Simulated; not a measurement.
The cell below belongs to a search over invented structures; it isn't taken from experiment.

Input and command of a plane-wave DFT calculation:

```yaml
crystal:
  lattice:
    - [3.9370079569, 0.0, 0.0]
    - [-1.9685039784, 3.4095489056, 0.0]
    - [0.0, 0.0, 7.1490759786]
  atoms:
    - { symbol: Hf, position: [0.0, 0.0, 0.0] }
    - { symbol: Te, position: [0.6666666667, 0.3333333333, 0.7546450176] }
    - { symbol: Te, position: [0.3333333333, 0.6666666667, 0.2453549824] }
basis:
  ecutwfc: 420
kpoints:
  mp_grid: { grid: [12, 12, 6] }
hamiltonian:
  xc: pbe
scf:
  occupations: { method: gaussian, width: 0.1 }
output:
  forces: true
  stress: true
  eigenvalues: true
relax:
  adjacent_minimum: "off"
  f_tol: 0.01
  max_steps: 30
  cell: { stress_tol: 0.1, fix: [volume] }
```

```bash
dft run input.yaml --threads 1 --pin off --max-ram 2560MiB --backend cpu --events-out ev --progress --plain --runs-dir out
```

Processor: Intel(R) Xeon(R) Platinum 8259CL CPU @ 2.50GHz (Skylake/Cascade Lake), 1 thread, on a host shared with other jobs.

Question: Estimate time, memory and problem size.

Answer: About 82 s, peak memory 0.61 GiB. It solves 35 bands at 100 k points (after reduction by symmetry) with about 1907 plane waves, in 33 SCF iterations over 5 ionic steps.
